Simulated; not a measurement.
Level of theory: DFT PBE, scalar-relativistic, plane waves, PAW. All cells share a 420 eV cutoff and Γ-centred k meshes spaced about 0.3 Å⁻¹ or finer (0.25 for metals, 2π included). No spin polarisation.

Temperature and zero-point effects are left out.

Compare these two cells of Al2H, each relaxed at this level.

1.

```yaml
crystal:
  lattice:
    - [4.69735, -2.12737, 0.00000]
    - [4.69735, 2.12737, 0.00000]
    - [0.00000, 0.00000, 4.07334]
  atoms:
    - { symbol: Al, position: [0.43963, 0.85904, 0.75000] }
    - { symbol: Al, position: [0.14096, 0.56037, 0.75000] }
    - { symbol: Al, position: [0.85904, 0.43963, 0.25000] }
    - { symbol: Al, position: [0.56037, 0.14096, 0.25000] }
    - { symbol: H, position: [0.03824, 0.96176, 0.75000] }
    - { symbol: H, position: [0.96176, 0.03824, 0.25000] }
```

2.

```yaml
crystal:
  lattice:
    - [2.83947, 0.00000, 0.00000]
    - [0.00000, 2.83947, 0.00000]
    - [0.00000, 0.00000, 4.66290]
  atoms:
    - { symbol: Al, position: [0.00000, 0.50000, 0.28182] }
    - { symbol: Al, position: [0.50000, 0.00000, 0.71818] }
    - { symbol: H, position: [0.00000, 0.00000, 0.00000] }
```

Problem. Which would you expect to be lower, and how large is the difference?

Solution. Cell 2 is lower, by 22 meV/atom. Cell 1 has space group Cmcm (No. 63), 13.6 Å³/atom and no gap on its mesh; cell 2 has space group P-4m2 (No. 115), 12.5 Å³/atom and no gap. Counting H atoms around Al (those within 1.25 times the shortest such distance or 1.15 times the sum of covalent radii, 1.27 where that leaves under three), cell 1 has Al 1 and cell 2 has Al 2. The denser one is the lower, and pressure would at first widen the difference. Even the lower one lies +0.23 eV/atom against the reference forms of the elements (uncorrected), so neither is stable at this level. Both come from trial cells of a structure search, whose lowest cell (R-3m, 16.2 Å³/atom) lies 95 meV/atom below the lower of the two.

The k mesh leaves some 4 meV/atom of noise in the energy of each metallic cell. With hydrogen, zero-point motion can shift such differences by 10 meV/atom or more. With atoms moved at random, cell 2 came back. Cell 1 had no clear such test and can be a saddle point. Some structure types and database cells were kept out of the candidates from the start, so a known form may be missing.

Cost: 3 of the runs behind this (PBE cell relaxation; inputs of 3 to 6 atoms) took 26 s to 1.7 min of wall time each, on one thread of Arm Neoverse V2. Launch command: `dft run input.yaml --threads 1 --pin off --max-ram 2560MiB --backend cpu --events-out ev --progress --plain --runs-dir out`. The hosts were shared, and the program was a development build.
